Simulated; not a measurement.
Zone-centre phonons of TiGe at 41 GPa: input and output

Method: DFT PBE, scalar-relativistic, plane waves, PAW.

It can be run as:
```bash
dft run input.yaml --threads 1 --pin off --backend cpu --events-out ev --progress --plain --runs-dir out  # memory cap (--max-ram) not shown
```

Input (bare energies are in eV):
```yaml
crystal:
  lattice:
    - [0.0, 2.5991106537, 2.5991106537]
    - [2.5991106537, 0.0, 2.5991106537]
    - [2.5991106537, 2.5991106537, 0.0]
  atoms:
    - { symbol: Ti, position: [0.0, 0.0, 0.0] }
    - { symbol: Ge, position: [0.25, 0.25, 0.25] }
basis:
  ecutwfc: 420
kpoints:
  mp_grid: { grid: [10, 10, 10] }
hamiltonian:
  xc: pbe
scf:
  occupations: { method: gaussian, width: 0.01 }
output:
  eigenvalues: true
phonons:
  method: dfpt
  eigenvectors: true
```

Results section of the output:
```
--- Phonons (Γ-DFPT): 2 representative perturbations + reference, on 102 of 1000 k-points (Σ response iterations 6) ---
  k mesh reduced under 8 symmetry operations, with k and −k counted as one. Each operation leaves every solved displacement unchanged or reverses it
  ASR residual: 4.503e-6 → 0.000e0 eV/Å²; symmetrization residual: 6.005e-6 eV/Å²
  ASR residual per site (eV/Å²): 4.50e-6 3.96e-7
  Γ frequencies (cm⁻¹): 0.00 0.00 0.00 383.68 383.68 383.68
  non-analytic LO–TO correction: not included (Born effective charges unavailable; polar crystals: no LO–TO splitting at Γ)
```

The cell was built by swapping an element in a database structure (itself possibly hypothetical) and relaxing; it need not be the stable form of this composition. In a metal, frequencies and elastic constants depend on the k mesh and the smearing, soft modes and shear constants most.

Run time: the PBE phonon run behind this took 18 s on one thread (processor not recorded). The program was a development build.
